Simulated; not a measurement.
# Ionic part of the dielectric constant of BaBeNF, mode by mode

Computed with DFT PBE, scalar-relativistic, plane waves, PAW. Settings: 420 eV plane-wave cutoff, Γ-centred 9×9×9 mesh, fixed occupations. No spin polarisation. Phonons by linear response, acoustic sum rule imposed.

It takes space group R3m (No. 160, trigonal). The conventional cell has a = 3.357 Å, b = 3.357 Å, c = 20.452 Å, α = 90.00°, β = 90.00°, γ = 120.00°. Around Ba (site symmetry 3m) lie 3 F at 2.51 Å and 3 N at 2.78 Å. Be (site symmetry 3m) is surrounded by 3 N at 1.97 Å. N (site symmetry 3m) has 3 Be at 1.97 Å as nearest neighbours. Around F (site symmetry 3m) lie 3 Ba at 2.51 Å.

This structure is a trial: an element of a database structure was replaced and the cell relaxed, so another structure or a mixture of phases may lie lower. The crystal is built of layers and no dispersion correction was added, so the binding between them is poorly described, and with it their spacing and whatever depends on it. Spin–orbit coupling is left out, which matters for heavy elements.

The primitive cell has V = 66.54 Å³ and ε∞,zz = 3.322. Each polar mode adds Δε = (4.92064×10⁷/V)·S/ν² along z, with S its oscillator strength in e²/amu, ν in cm⁻¹ and V in Å³.

Q: From these modes, find each Δε and ε0,zz.
```
ν (cm⁻¹) S_zz (e²/amu)
   293.7         0.2794
   324.7        0.01662
   628.0         0.1225
```

A:
```tsv
ν (cm⁻¹)	Δε
293.7	2.40
324.7	0.12
628.0	0.23
```

The sum is 2.743, so ε0,zz = 6.06; the run's tensor has 6.06.

Q: Where do the longitudinal modes lie for a wave vector along z?

A: At 322, 384, 654 cm⁻¹. The Lyddane–Sachs–Teller product Π(ν_LO/ν_TO)² = 1.83 matches ε0/ε∞ = 1.83.

Run time: the PBE phonon run behind this needed 9.5 min on one thread (processor not recorded). The program was a development build.
